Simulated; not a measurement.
Theory: DFT PBE, scalar-relativistic, plane waves, PAW. Several structures of GeAs4 from a search were relaxed, and the powder pattern of one of them was computed from 10° to 70° in 2θ (λ = 1.5406 Å).

Cu Kα1 powder pattern (kinematic, no thermal factors).
2θ (°) (relative intensity): 12.46 (5), 23.64 (26), 25.06 (26), 29.66 (15), 32.45 (56), 34.88 (55), 37.98 (39), 39.21 (7), 41.43 (100), 46.55 (54), 50.68 (3), 50.80 (21), 51.43 (2), 52.85 (6), 53.58 (12), 56.17 (5), 61.58 (37), 62.44 (3), 63.55 (2), 65.69 (3), 67.94 (17)

Question: Which structure gives it?
A.

```
Ge As
1.0
     4.12556    0.00000    0.00000
    -2.06278    3.57284    0.00000
     0.00000    0.00000    8.54716
Ge As
1 4
Direct
  0.00000 0.00000 0.44749
  0.66667 0.33333 0.56679
  0.00000 0.00000 0.15978
  0.66667 0.33333 0.85410
  0.33333 0.66667 0.00664
```

B.

```
Ge As
1.0
     5.30285   -2.32538    0.00000
     5.30285    2.32538    0.00000
    -3.36647    0.00000    5.34186
Ge As
1 4
Direct
  0.64436 0.35563 0.50000
  0.41573 0.92641 0.76396
  0.07358 0.58427 0.23605
  0.11943 0.03821 0.32710
  0.96179 0.88057 0.67290
```

C.

```
Ge As
1.0
    -1.94960    1.94960    7.10092
     1.94960   -1.94960    7.10092
     1.94960    1.94960   -7.10092
Ge As
1 4
Direct
  0.50000 0.50000 0.00000
  0.84712 0.34712 0.50000
  0.34712 0.84712 0.50000
  0.15288 0.65288 0.50000
  0.65288 0.15288 0.50000
```

Answer: C. Its strongest line, at 2θ = 41.43°, has d = λ/(2 sin θ) = 2.178 Å and is the (1 1 4) reflection of the conventional I4/mmm cell with a = 3.899 Å, c = 14.202 Å. The others have their strongest lines at 27.0° (P3m1); 35.2° (C2). In energy it lies 101 meV/atom above the lowest of those shown.

These are computed cells and needn't be stable.

Time and hardware: 3 of the runs behind this (PBE cell relaxation; inputs of 5 atoms) needed 1.9 to 9 min of wall time each, on 1 to 4 threads of AMD EPYC 7R43 (Zen 3). Launch command of the longest: `dft run input.yaml --threads 1 --pin off --max-ram 2560MiB --backend cpu --events-out ev --progress --plain --runs-dir out`. The hosts were shared, so the times are rough. The program was a development build.
